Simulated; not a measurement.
An input:

```yaml
crystal:
  lattice:
    - [2.8195108465, 0.0, 0.0]
    - [0.0, 2.8195108465, 0.0]
    - [0.0, 0.0, 2.8195108465]
  atoms:
    - { symbol: Ni, position: [0.0, 0.0, 0.0], spin: 0.8 }
    - { symbol: Ni, position: [0.5, 0.5, 0.5], spin: -0.8 }
hamiltonian:
  xc: rpbe
  pseudopotentials:
    kind: paw
    paw:
      Ni: "pseudopotentials/Ni.paw"
basis:
  ecutwfc: 420
  fft_grid_basis: typed
kpoints:
  mp_grid: { grid: [18, 18, 18], shift: [0, 0, 0] }
magnetization:
  spin_polarized: true
scf:
  occupations: { method: fermi_dirac, width: 0.05 }
output:
  write_density: true
  write_potential: true
  elf: true
  volumetric_format: npy
```

Output

```
Engine: dft, x86_64-unknown-linux-gnu
Pseudopotentials: kind: paw
Pseudopotential: Ni, paw, valence charge 18, recommended cutoff 420 eV (normal) 
Functional definition: RPBE
  parameter kappa = 0.804
  parameter beta = 0.06672455060314922
  exchange = rpbe_x(kappa = kappa, mu = beta*pi^2/3)
  correlation = pbe_c(beta = beta)
Crystal: 2 atoms, lattice volume = 22.414 Å³
Basis set: ecut = 420 eV, 461 PW (Γ)
Bands: 23, of which v1, the nominal top of the filled ones, is band 18 counted from 1 (17 counted from 0)
Symmetry: 48 space group operations
Space group: Pm-3m (ITA 221), of the structure as read, at distance tolerance 2.8e-5 Å
Magnetic group: BNS 221.97 (UNI 1599), of the structure as read, at distance tolerance 2.8e-5 Å
k-points: 220 of 5832
Non-local potential: Ni, projectors of the file, l = 0: 3, l = 1: 2, l = 2: 3, l = 3: 1
PAW form: soft (Blöchl's): semilocal exchange-correlation on the pseudo side does not see the compensation charge
PAW frozen core: Ni, regenerated for the run's functional, and the local potential with it (the file was generated under x = pbe(κ = 0.804, μ = 0.2195149727645171), c = pbe(β = 0.06672455060314922))
PAW one-centre angular grid: Ni, 590 points (default); XC on 64 Gauss nodes
Initial density: superposition of atomic densities (chi_scale 0.1, normalization cell)
Starting moments: Σ|m| = 1.6 μB on 2 of 2 sites
Starting magnetic order: antiferromagnet; a translation exchanges its spin sublattices: spin-degenerate at every k-point
Initial wavefunctions: pseudopotential atomic-orbital guess
Functional: x = rpbe, c = pbe(β = 0.06672455060314922)
iter 1 solved again at ethr=1.58e-3 eV; its pass at ethr=3.10e-3 eV (dr2=5.70e-1 eV) is discarded
SCF iter   1: F=—  HF=-11687.444568 eV  |F-HF|=—  |Δ(HF+E_count)|=         —  Δρ=6.67e-2 (↑6.67e-2 ↓6.67e-2)  dr2=5.70e-1  dr2_m=6.95e-1  M=0.000 μB ∫|m|=0.719 μB  β_m=0.30  ethr=1.58e-3  ⟨swp⟩=1.0  Hψ=25611  notcnv=0
Mixer restart at iter 1: flushing history
SCF iter   2: F=—  HF=-11687.624401 eV  |F-HF|=—  |Δ(HF+E_count)|=   1.80e-1  Δρ=6.31e-2 (↑6.31e-2 ↓6.31e-2)  dr2=3.93e-2  dr2_m=7.76e-1  M=0.000 μB ∫|m|=0.445 μB  β_m=0.65  ethr=1.58e-3  ⟨swp⟩=2.0  Hψ=7832  notcnv=0
SCF iter   3: F=—  HF=-11688.741559 eV  |F-HF|=—  |Δ(HF+E_count)|=    1.12e0  Δρ=4.62e-2 (↑4.62e-2 ↓4.62e-2)  dr2=1.62e-1  dr2_m=3.71e-1  M=0.000 μB ∫|m|=0.199 μB  β_m=0.82  ethr=1.09e-4  ⟨swp⟩=2.4  Hψ=11457  notcnv=0  defer=43
...
SCF iter  23: F=-11689.252653 eV  HF=-11689.252653 eV  |F-HF|=1.96e-9  |Δ(HF+E_count)|=   8.20e-9  Δρ=6.57e-6 (↑5.25e-6 ↓6.57e-6)  dr2=2.52e-9  dr2_m=6.26e-9  M=0.000 μB ∫|m|=0.000 μB  β_m=1.00  ethr=2.78e-10  ⟨swp⟩=2.0  Hψ=19742  notcnv=0
SCF iter  24: F=-11689.252653 eV  HF=-11689.252653 eV  |F-HF|=1.51e-10  |Δ(HF+E_count)|=   3.18e-9  Δρ=6.59e-7 (↑5.10e-7 ↓6.59e-7)  dr2=1.30e-10  dr2_m=2.00e-11  M=0.000 μB ∫|m|=0.000 μB  ethr=7.00e-12  ⟨swp⟩=1.1  Hψ=28098  notcnv=0
SCF 4 converged in 24 iterations: F = -11689.252653 eV  dr2 = 1.30e-10
WARN: the starting moments were not kept: 1 of 2 ended reversed and 1 kept their direction, counting a site from 0.1 of the cell's largest site moment. The largest reversed, site 0 (counted from 0, in the order of the report's site_moments_mub), started with +0.8 μB and closes at -6.0e-1 μB in its sphere. The starting moments cancel, and the net magnetisation is 1.2e0 μB in size, over 0.1 of its absolute magnetisation of 1.2e0 μB. The SCF closed on another magnetic arrangement than the starting moments describe; that does not show which of the two is lower. This SCF took its magnetisation from a saved state (the deck's checkpoint.read, a session's seed or a resume), or from the single point or search that the run made first, and not from the starting moments. Where the run's atoms have moved since that state, how it is taken is a key of its own (checkpoint.density_extrapolation: follow_atoms, where typed, takes the whole of its magnetisation to them with its atoms, but for some exceptions; the density_extrapolation keyword of a session's seed is the same key). To be rid of a resumed run's state, run its deck in a fresh run directory. To be rid of the state of a single point that the run made first, give starting moments in the input or, where a deck that gives them still makes one, type scf.lower_state_search: off. To try another start, run it without that state.
SCF converged after 3 iterations
Magnetization: -1.1378 μB (17.4311 up, 18.5689 down)
Absolute magnetization: 1.2970 μB (∫|ρ↑−ρ↓|, with the PAW one-centre terms)
Spin contamination: 0.0135 ħ² per cell (⟨S²⟩ above its minimum at these occupations)
Per-site moments (μB) at R_I (Å): [(-0.6048829131656223, 1.0072293079673413), (-0.6048942784840635, 1.0072293079673413)]
Free energy (F): -11689.293556 eV
Harris-Foulkes:  -11689.293556 eV  (|F-HF|=1.90e-9)
Internal energy: -11689.267659 eV  (E = F + TS)
E sigma→0 (E₀):  -11689.280608 eV
Entropy (-TS):   -0.025897 eV (-12.948 meV/atom)
Fermi energy:    17.532588 eV
--- Per-component energies (eV) ---
  E_band       = -584.088437
  E_kinetic    = 563.219180
  E_local      = -6976.494167  (includes V_loc(G=0)·N_el)
  E_nonlocal   = 1273.528073
  E_hartree    = 2913.381648
  E_xc         = -168.858719
  E_vxc        = -217.432107  (∫ρ·V_xc dr)
  E_paw        = -3272.064221  (= ΣΔE_a)
  E_vpaw       = -1053.674426  (= ΣTr[D̂ρ^β])
  E_aug_tail   = 0.001150  (compensation charges beyond the density's cutoff)
  E_ewald      = -6021.891912
  E_core_change = -0.088691  (= ΣΔE_core)
  E_smearing   = -0.025897  (= −TS)
  E_closure    = 0.000000  (closes the sum)
  Σ components = -11689.293556   (vs F -11689.293556, Δ=0.00e0)
--- Band table (eV; the first three rows and the last of 440) ---
  k-point 0 ↑: bands = ["-85.2330", "-85.1750", "-45.5947", "-45.5947", "-45.5947", "-45.4413", "-45.4413", "-45.4413", "8.7056", "13.8037", "13.8037", "15.9925", "15.9925", "15.9925", "17.1583", "17.1583", "18.0276", "18.0276", "18.0276", "27.0820", "27.0820", "27.0820", "32.8481"]
  k-point 1 ↑: bands = ["-85.2325", "-85.1754", "-45.5945", "-45.5935", "-45.5935", "-45.4433", "-45.4424", "-45.4424", "8.7684", "13.8227", "13.8292", "15.9915", "15.9915", "16.0077", "17.1339", "17.1679", "17.9797", "17.9797", "18.0119", "26.5736", "27.1982", "27.1982", "32.8705"]
  k-point 2 ↑: bands = ["-85.2310", "-85.1765", "-45.5935", "-45.5899", "-45.5899", "-45.4494", "-45.4457", "-45.4457", "8.9556", "13.8757", "13.9049", "15.9891", "15.9891", "16.0527", "17.0614", "17.1960", "17.8448", "17.8448", "17.9652", "25.4018", "27.5376", "27.5376", "32.9384"]
  k-point 219 ↓: bands = ["-85.9524", "-85.9524", "-46.2795", "-46.2795", "-46.2795", "-46.2795", "-46.2795", "-46.2795", "14.4487", "14.4487", "14.4487", "14.4487", "14.4487", "14.4487", "16.8235", "16.8235", "16.8235", "16.8235", "25.4958", "25.4958", "25.4958", "25.4958", "25.4958"]
```

Timing: the run behind this (2 atoms in its input) took 52 s of wall time on 2 threads of Intel Xeon 6975P-C (Granite Rapids). The host was shared, so the time is rough. The program was a development build.
